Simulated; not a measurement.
Input

```yaml
crystal:
  lattice:
    - [6.0324792848, 0.0, 0.0]
    - [0.0, 6.0324792848, 0.0]
    - [0.0, 0.0, 6.0324792848]
  atoms:
    - { symbol: "N", position: [0.0526237592, 0.0526237592, 0.0526237592] }
    - { symbol: "N", position: [0.4473762408, 0.9473762408, 0.5526237592] }
    - { symbol: "N", position: [0.5526237592, 0.4473762408, 0.9473762408] }
    - { symbol: "N", position: [0.9473762408, 0.5526237592, 0.4473762408] }
    - { symbol: "N", position: [0.9473762408, 0.9473762408, 0.9473762408] }
    - { symbol: "N", position: [0.5526237592, 0.0526237592, 0.4473762408] }
    - { symbol: "N", position: [0.4473762408, 0.5526237592, 0.0526237592] }
    - { symbol: "N", position: [0.0526237592, 0.4473762408, 0.5526237592] }
hamiltonian:
  xc: pbesol
  pseudopotentials:
    kind: paw
    paw:
      "N": "pseudopotentials/N.paw"
basis:
  ecutwfc: 420
  fft_grid_basis: typed
kpoints:
  mp_grid: { grid: [5, 5, 5], shift: [0, 0, 0] }
magnetization:
  spin_polarized: false
scf:
  occupations: { method: fermi_dirac, width: 0.05 }
```

and its output:

```
Warning: the record states the generating functional pbe (its physics header spells it `PBE`), which answers neither for hamiltonian.xc's functional nor for the pbesol family's — results may be inconsistent (PPs are generated against a specific XC)
Engine: dft, aarch64-unknown-linux-gnu
Pseudopotentials: kind: paw
Pseudopotential: N, paw, valence charge 5, recommended cutoff 420 eV (normal) 
Functional definition: PBEsol
  exchange = pbesol_x
  correlation = pbesol_c
Crystal: 8 atoms, lattice volume = 219.527 Å³
Basis set: ecut = 420 eV, 4337 PW (Γ)
Bands: 28, of which v1, the nominal top of the filled ones, is band 20 counted from 1 (19 counted from 0)
Symmetry: 24 space group operations
Space group: Pa-3 (ITA 205), of the structure as read, at distance tolerance 6.0e-5 Å
k-points: 11 of 125
Non-local potential: N, projectors of the file, l = 0: 2, l = 1: 2, l = 2: 1
PAW form: soft (Blöchl's): semilocal exchange-correlation on the pseudo side does not see the compensation charge
PAW frozen core: N, regenerated for the run's functional, and the local potential with it (the file was generated under x = pbe(κ = 0.804, μ = 0.2195149727645171), c = pbe(β = 0.06672455060314922))
PAW one-centre angular grid: N, 110 points (default); XC on 64 Gauss nodes
Initial density: superposition of atomic densities (neutral atoms: chi_scale 0, normalization atom), corrected by the library's trained network
Initial wavefunctions: pseudopotential atomic-orbital guess
Functional: x = pbesol(κ = 0.804, μ = 0.12345679012345678), c = pbesol(β = 0.046)
SCF iter   1: F=—  HF=-3027.853329 eV  |F-HF|=—  |Δ(HF+E_count)|=         —  Δρ=6.74e-3  dr2=9.46e-2  ethr=1.77e-3  ⟨swp⟩=5.1  Hψ=1322  notcnv=0
SCF iter   2: F=—  HF=-3027.845879 eV  |F-HF|=—  |Δ(HF+E_count)|=   7.45e-3  Δρ=2.21e-3  dr2=1.08e-2  ethr=2.37e-4  ⟨swp⟩=3.0  Hψ=646  notcnv=0  defer=16
SCF iter   3: F=—  HF=-3027.851709 eV  |F-HF|=—  |Δ(HF+E_count)|=   5.83e-3  Δρ=6.54e-4  dr2=6.40e-4  ethr=2.71e-5  ⟨swp⟩=2.0  Hψ=540  notcnv=0  defer=16
SCF iter   4: F=—  HF=-3027.852184 eV  |F-HF|=—  |Δ(HF+E_count)|=   4.75e-4  Δρ=5.71e-5  dr2=4.27e-6  ethr=1.60e-6  ⟨swp⟩=2.3  Hψ=470  notcnv=0  defer=16
SCF iter   5: F=—  HF=-3027.852133 eV  |F-HF|=—  |Δ(HF+E_count)|=   5.10e-5  Δρ=1.36e-5  dr2=1.46e-7  ethr=1.07e-8  ⟨swp⟩=2.1  Hψ=512  notcnv=0  defer=16
SCF iter   6: F=-3027.852133 eV  HF=-3027.852133 eV  |F-HF|=6.25e-10  |Δ(HF+E_count)|=   4.60e-7  Δρ=8.75e-7  dr2=1.58e-9  ethr=2.50e-10  ⟨swp⟩=2.3  Hψ=576  notcnv=0
SCF 1 converged in 6 iterations: F = -3027.852133 eV  dr2 = 1.58e-9
SCF converged after 6 iterations
Free energy (F): -3027.852133 eV
Harris-Foulkes:  -3027.852133 eV  (|F-HF|=6.25e-10)
Internal energy: -3027.852133 eV  (E = F + TS)
E sigma→0 (E₀):  -3027.852133 eV
Fermi energy:    -2.570621 eV
--- Per-component energies (eV) ---
  E_band       = -454.544128
  E_kinetic    = 1000.274366
  E_local      = -3217.722429  (includes V_loc(G=0)·N_el)
  E_nonlocal   = 385.482065
  E_hartree    = 1054.302205
  E_xc         = -453.187154
  E_vxc        = -576.108258  (∫ρ·V_xc dr)
  E_paw        = -980.774432  (= ΣΔE_a)
  E_vpaw       = -155.077230  (= ΣTr[D̂ρ^β])
  E_aug_tail   = 0.000678  (compensation charges beyond the density's cutoff)
  E_ewald      = -816.452223
  E_core_change = 0.224791  (= ΣΔE_core)
  E_smearing   = -0.000000  (= −TS)
  E_closure    = -0.000000  (closes the sum)
  Σ components = -3027.852133   (vs F -3027.852133, Δ=0.00e0)
```

Command:

```sh
dft run input.yaml --threads 4 --pin off --max-ram 8192MiB --backend cpu --events-out ev --progress --plain --runs-dir out
```

On 4 threads of Arm Neoverse V1 (shared host) this took about 0.86 s of wall time and 2.9 s of CPU time, with 0.46 GiB at the peak.
